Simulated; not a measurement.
**What settings do to one calculation: (0001) superlattice of 2 and 2 atomic planes of wurtzite CdS and CdSe, in-plane a of CdSe, 4 atoms**

unnamed code (PAW, plane waves), atoms fixed. The base input:

```yaml
crystal:
  lattice:
    - [4.302225, 0.000000, 0.000000]
    - [-2.151112, 3.725836, 0.000000]
    - [0.000000, 0.000000, 6.746985]
  atoms:
    - { symbol: Cd, position: [0.631052, 0.307108, 0.477056] }
    - { symbol: Cd, position: [0.321041, 0.642486, 0.995882] }
    - { symbol: S, position: [0.323434, 0.660501, 0.348700] }
    - { symbol: Se, position: [0.662477, 0.325099, 0.833303] }
kpoints:
  mp_grid: { grid: [4, 4, 2] }
hamiltonian:
  xc: pbesol
scf:
  occupations: { method: fermi_dirac, width: 0.01 }
output:
  forces: true
  eigenvalues: true
  stress: true
  populations: true
```

Command:

```sh
dft run in.yaml --threads 8 --pin off --max-ram 13300MiB --runs-dir r --events-out ev --progress --plain
```

It converged in 8 iterations and 1.1 s of wall time on 8 threads of a Platinum 8488C processor, on a host shared with other runs; peak host memory 0.58 GiB; largest force component 1.94 eV/Å, pressure 0.21 GPa. The cutoff was the default, 420 eV. The base isn't a converged reference: it has few k points, and its atoms are unrelaxed. Each run below changes the keys shown and caps the iterations.

```
run                                                      changed     ending  iterations  free energy less the base (meV per atom)  rms change of forces (eV/Å)  change of pressure (GPa)  wall time (s, shared host)
  1                    xc_grid 3 (2 is the default), max_iter 50  converged           8                                       0.0                        0.000                      0.00                       1 CPU
  2                       mixing algorithm anderson, max_iter 70  converged           8                                       0.0                        0.000                      0.00                       1 CPU
  3                        occupations tetrahedron, max_iter 100  converged           7                                       0.0                        0.000                      0.00                       1 CPU
  4  accuracy low (cutoff and grids as in the base), max_iter 70  converged           8                                       0.0                        0.000                      0.00                     1.1 CPU
  5                    xc_grid 2 (2 is the default), max_iter 70  converged           8                                       0.0                        0.000                      0.00                     0.9 CPU
  6          dispersion d4, initial_magnetization 1, max_iter 50  converged          14                                other zero                        0.003                     -1.05                     2.3 CPU
```

«Other zero»: another functional, charge or dispersion term moves the zero of energy, so the difference says nothing of accuracy.

Task: Which changes leave the result alone, and which of the same physical model moves the forces most?

Result: The forces move by under 0.002 eV/Å in runs 1, 2, 3, 4, 5. Among the runs with the same functional, charge and dispersion term, none moves them by over 0.01 eV/Å.

Hardware used for the timed runs behind this: 8 threads of Intel Xeon Platinum 8488C. The machines were shared, and the program was a development build.
